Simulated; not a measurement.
## CuO under changes of volume

One of the cells (9.643 Å³/atom); the others are scaled copies at fixed shape and fractional positions:

```
CELL_PARAMETERS angstrom
2.83633 0.00000 0.00000
-1.41816 2.45633 0.00000
0.00000 0.00000 2.76811
ATOMIC_POSITIONS crystal
Cu 0.00000 0.00000 0.00000
O 0.66667 0.33333 0.50000
```

Measurements of this composition are mostly on another form, of space group No. 15.

* Program: an electronic-structure code
* Functional: PBE
* Potentials or basis: built-in PAW
* Cutoff: 420 eV (not typed: the program's choice for these potentials)
* k mesh: 11 × 11 × 10
* Occupations: fermi-dirac, width 0.05 eV
* Spin: no spin polarisation

```tsv
volume (Å³/atom)	energy over the lowest point (meV/atom)	pressure (GPa)
9.064	18.40	11.5
9.257	?	?
9.450	1.41	3.1
9.643	0.00	-0.5
9.836	2.67	-3.7
10.028	8.88	-6.5
10.221	18.35	-9.0
```

Question: What does the run at 9.257 Å³/atom give?

Answer: Energy over the lowest point 7.37 meV/atom; pressure 7.0 GPa.

Worked out: A Birch-Murnaghan fit of order 3 (a polynomial in V^(-2/3)) to the other rows has its minimum at 9.61 Å³/atom with B0 = V·E''(V) = 171 GPa and B' = 4.7 at fixed shape and positions, which overstates the stiffness. It gives 7.35 meV/atom at 9.257 Å³/atom, against the run's 7.37, and -dE/dV = 7.0 GPa, against 7.0.

Energies are extrapolated to zero smearing.

Caveats: an odd number of electrons without spin polarisation forces a metal; a magnetic or distorted state may lie lower; the run has no spin polarisation.

Cost: 7 timed runs behind this (PBE single point; inputs of 2 atoms) needed 1.6 to 2.8 s of wall time each (median 1.6 s), on 2 threads of Arm Neoverse V1. Launch command: `dft run input.yaml --threads 2 --pin off --max-ram 5632MiB --backend cpu --events-out ev --progress --plain --runs-dir out`. The hosts were shared, and the program was a development build.
